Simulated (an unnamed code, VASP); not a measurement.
# One calculation of Ti, two programs

File INCAR:

```
PREC     = Accurate       # precision mode
ENCUT    = 600            # plane-wave cutoff, eV
EDIFF    = 1E-6           # SCF threshold, eV
ISMEAR   = 0              # smearing method
SIGMA    = 0.1            # smearing width, eV
LREAL    = False          # projectors in reciprocal space
LASPH    = True           # aspherical terms in the spheres
NELM     = 100            # most SCF steps
ALGO     = Fast           # electronic algorithm
ISIF     = 3              # what is computed and relaxed
LWAVE    = False          # write WAVECAR
LCHARG   = False          # write CHGCAR
GGA      = PS             # functional
IBRION   = 2              # ionic algorithm
NSW      = 100            # ionic steps
EDIFFG   = -0.01          # ionic threshold
```

KPOINTS

```
regular mesh
0
Gamma
  24 24 24
```

File POSCAR:

```
Ti
1.0
   -1.6036513819      1.6036513819      1.6036513819
    1.6036513819     -1.6036513819      1.6036513819
    1.6036513819      1.6036513819     -1.6036513819
Ti
1
Direct
    0.0000000000      0.0000000000      0.0000000000
```

Input for the unnamed code:

```yaml
crystal:
  lattice:
    - [-1.6036513819, 1.6036513819, 1.6036513819]
    - [1.6036513819, -1.6036513819, 1.6036513819]
    - [1.6036513819, 1.6036513819, -1.6036513819]
  atoms:
    - { symbol: Ti, position: [0.0, 0.0, 0.0] }
basis:
  ecutwfc: 420
kpoints:
  mp_grid: { grid: [24, 24, 24] }
hamiltonian:
  xc: pbesol
scf:
  occupations: { method: gaussian, width: 0.1 }
output:
  forces: true
  stress: true
  eigenvalues: true
relax:
  adjacent_minimum: "off"
  f_tol: 0.01
  max_steps: 80
  cell: { stress_tol: 0.05 }
```

Alike in both runs: task relaxation of cell and atoms; functional PBEsol; k mesh 24 × 24 × 24; occupations gaussian, width 0.1 eV; no spin polarisation.

|  | VASP | unnamed code |
| --- | --- | --- |
| version | VASP 6.6.1 | unnamed code |
| potentials or method | VASP PAW PBE potentials, release 64 (Ti_sv) | scalar-relativistic, plane waves, PAW |
| plane-wave cutoff (eV) | 600 | 420 |
| valence electrons in the cell | 12 | 12 |

|  | VASP | unnamed code | unnamed code less VASP |
| --- | --- | --- | --- |
| gap on the k mesh at the Fermi level, each at its own relaxed structure (eV) | none | none | - |
| relaxed volume (Å³/atom) | 16.50 | 16.53 | +0.037 |
| relaxed cell length with the largest relative difference (Å) | 2.778 | 2.780 | +0.0020 |

A gap of «none» marks a metal or a gap that the smearing closes.

Caveats: the relaxation stopped at its first step, so nothing moved; the PAW data sets were made with another functional, which shifts forces and pressure a little (VASP).
